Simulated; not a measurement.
Energy ranking of DyGaH4 structures

Level of theory: DFT PBE, scalar-relativistic, plane waves, PAW, and for the lanthanide a 4f-in-core norm-conserving potential. All cells share a 630 eV cutoff and Γ-centred k meshes spaced at most about 0.3 Å⁻¹ (about 0.25 or finer for metals, 2π included). No spin polarisation.

The zero of energy is the elements' standard structures at the same level (H₂ as a molecule); no fitted shifts are applied.

All energies are static (0 K, no zero-point motion). Only the structures computed here compete, so a lower one can exist. With hydrogen, zero-point motion can shift formation energies by some tens of meV/atom.

Invented guesses were relaxed alike, and ends that match in structure were merged. ΔE counts from the first row. Coordination counts H atoms around Dy and Ga (those within 1.25 times the shortest such distance or 1.15 times the sum of covalent radii, 1.27 where that leaves under three; a plus sign parts nearer from farther groups; the shortest distance is added where it exceeds 1.18 times the sum of covalent radii). The ends were matched against large subsets of the Crystallography Open Database and the Materials Project, so a missing match doesn't prove that a structure is unreported.

```tsv
#	reached from	type and space group	atoms	Å³/atom	coordination	ΔE (meV/atom)	gap on mesh (eV)	in databases
1	random cell	P6/mmm (No. 191)	6	10.4	Dy 12, Ga 12 from 2.7 Å	0	0.00	no match
2	random cell	P4/mmm (No. 123)	6	10.9	Dy 4+8, Ga 4 from 2.2 Å	286	0.00	no match
3	SmCu4Ag type (F-43m)	F-43m (No. 216)	6	10.1	Dy 12, Ga 12 from 2.6 Å	380	0.00	no match
```

The lowest: Space group P6/mmm (No. 191), hexagonal, a = 3.536 Å, c = 5.781 Å. Around Dy lie 12 H at 2.32 Å and 2 Ga at 2.89 Å; Ga is surrounded by 12 H at 2.72 Å and 2 Dy at 2.89 Å; around H lie 3 H at 2.04 Å, 1 H at 2.19 Å, 3 Dy at 2.32 Å and 3 Ga at 2.72 Å. Its energy over the elements is +0.03 eV/atom. The separate elements lie lower, so it is unstable against them. An observed structure of this formula, if there is one, may be missing.

```xyz
6
Lattice="3.5360 0.0000 0.0000 -1.7680 3.0622 0.0000 0.0000 0.0000 5.7811" Properties=species:S:1:pos:R:3 pbc="T T T"
Dy    0.0000    0.0000    2.8905
Ga    0.0000    0.0000    0.0000
H     0.0000    2.0415    1.7948
H     1.7680    1.0207    1.7948
H     1.7680    1.0207    3.9863
H     0.0000    2.0415    3.9863
```

The second: Space group P4/mmm (No. 123), tetragonal, a = 3.157 Å, c = 6.594 Å. Dy is surrounded by 4 H at 2.23 Å, 8 H at 2.48 Å, 4 Dy at 3.16 Å and 2 Ga at 3.30 Å; Ga is surrounded by 4 H at 2.23 Å, 8 H at 3.15 Å, 4 Ga at 3.16 Å and 2 Dy at 3.30 Å; around H on a site of symmetry 4mm lie 1 H at 1.07 Å, 1 H at 2.14 Å, 1 H at 2.23 Å and 4 Dy at 2.48 Å; around H on a site of symmetry 4/mmm lie 2 H at 1.07 Å and 4 Dy at 2.23 Å; 1 more site not described. Counting H atoms around Dy and Ga, the first has Dy 12, Ga 12 from 2.7 Å and the second has Dy 4+8, Ga 4 from 2.2 Å. Cells relaxed within their symmetry can be saddle points. Some structure types and database cells were kept out of the candidates from the start, so a known form may be missing.

The lanthanide is trivalent by construction, without f bands, f moments or other valences. The reference runs of the other elements, and any phases without the lanthanide, used 420 eV, which shifts energies against them by under 10 meV/atom. The lanthanide's reference is the lowest of its hcp, dhcp and fcc cells.
